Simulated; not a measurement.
**GdSn3 (AuCu3 type): zero-pressure volume and bulk modulus with revPBE + D4**

An exercise on one series of results from a longer session: the logs are not shown, and one member is left open.

Method: DFT revPBE + D4 with U = 6 eV on Gd 4f, scalar-relativistic, plane waves, PAW.

2 further runs of the same task are left out: 1 that didn't finish, 1 set aside as unsound or not needed.

## The starting structure

The structure is cubic, space group Pm-3m (No. 221). The conventional cell has a = 4.670 Å, b = 4.670 Å, c = 4.670 Å, α = 90.00°, β = 90.00°, γ = 90.00°. Gd (site symmetry m-3m) has 12 Sn at 3.30 Å as nearest neighbours. Around Sn (site symmetry 4/mmm) lie 4 Gd at 3.30 Å and 8 Sn at 3.30 Å.

As a file:

```
Gd Sn
1.0
     4.67000    0.00000    0.00000
     0.00000    4.67000    0.00000
     0.00000    0.00000    4.67000
Gd Sn
1 3
Direct
  0.00000 0.00000 0.00000
  0.00000 0.50000 0.50000
  0.50000 0.50000 0.00000
  0.50000 0.00000 0.50000
```

At PBE+U (U_eff = 6 eV on Gd 4f), an earlier run found 3.05 GPa for this cell of 25.462 Å³/atom (6×6×6 mesh), a metal on this mesh, moments in the atoms' spheres Gd 7.12 μB. The cell is compressed at this level.

Set-up of the first run:

input.yaml

```yaml
crystal:
  lattice:
    - [4.6700005655, 0.0, 0.0]
    - [0.0, 4.6700005655, 0.0]
    - [0.0, 0.0, 4.6700005655]
  atoms:
    - { symbol: Gd, position: [0.0, 0.0, 0.0], spin: 7.84 }
    - { symbol: Sn, position: [0.0, 0.5, 0.5] }
    - { symbol: Sn, position: [0.5, 0.5, 0.0] }
    - { symbol: Sn, position: [0.5, 0.0, 0.5] }
basis:
  ecutwfc: 420
  ecutrho_ratio: 4
kpoints:
  mp_grid: { grid: [6, 6, 6] }
hamiltonian:
  xc: revpbe
  dispersion: d4
  hubbard: { sites: [{ species: Gd, l: f, u_eff: 6.0 }] }
scf:
  occupations: { method: gaussian, width: 0.05 }
  lower_state_search: "off"
output:
  forces: true
  stress: true
  eigenvalues: true
  populations: true
  hubbard: { sites: [{ species: Gd, l: f }] }
magnetization:
  spin_polarized: true
checkpoint:
  read: start.run
  write: ck
  compress: false
  write_wavefunctions: false
  write_every: 100000
```

start.run holds the state of a PBE+U run on this cell.

Run with:

```sh
> dft run input.yaml --threads 4 --pin off --max-ram 6144MiB --backend cpu --events-out ev --progress --plain --runs-dir out
```

Among the steps run: At the given cell; Stepping to 25.564 Å³/atom; Stepping to 25.632 Å³/atom; Volume × 0.98 of the new zero; Volume × 1.02 of the new zero; Volume × 0.96 of the new zero; Volume × 1.04 of the new zero.

One table of the session follows, with a row left open; its other results are not shown here.

It belongs to the step «Energy and pressure against volume». 

| volume (Å³/atom) | energy (meV/atom) | pressure (GPa) |
| --- | --- | --- |
| 24.607 | 8.21 | 2.73 |
| 25.119 | 1.93 | 1.28 |
| 25.632 | 0.00 | 0.00 |
| 26.144 | ? | ? |
| 26.657 | 7.45 | -2.21 |

**Question.** Estimate the row for volume (Å³/atom) = 26.144.

Worked estimate for «energy (meV/atom)». A straight line through the neighbours (25.632, 0.00) and (26.657, 7.45) gives 0.00 + (7.45 − 0.00) × (26.144 − 25.632) / (26.657 − 25.632) = 3.72; a parabola fitted to 3 rows on both sides gives 1.84.

As computed: energy (meV/atom): 1.97; pressure (GPa): -1.16. In «energy (meV/atom)» the line misses by +1.75 and the parabola by -0.13.

To keep in mind: Warnings in the runs' records: filled band counts differ across k points.

Timing: 8 of the runs behind this (inputs of 4 atoms) needed 3.3 to 5.5 s of wall time each (median 4.9 s), on 4 threads of Intel Xeon Platinum 8259CL (Skylake/Cascade Lake). Among them: PBE+U single point, 3.3 s. The hosts were shared with other jobs. The program was a development build.
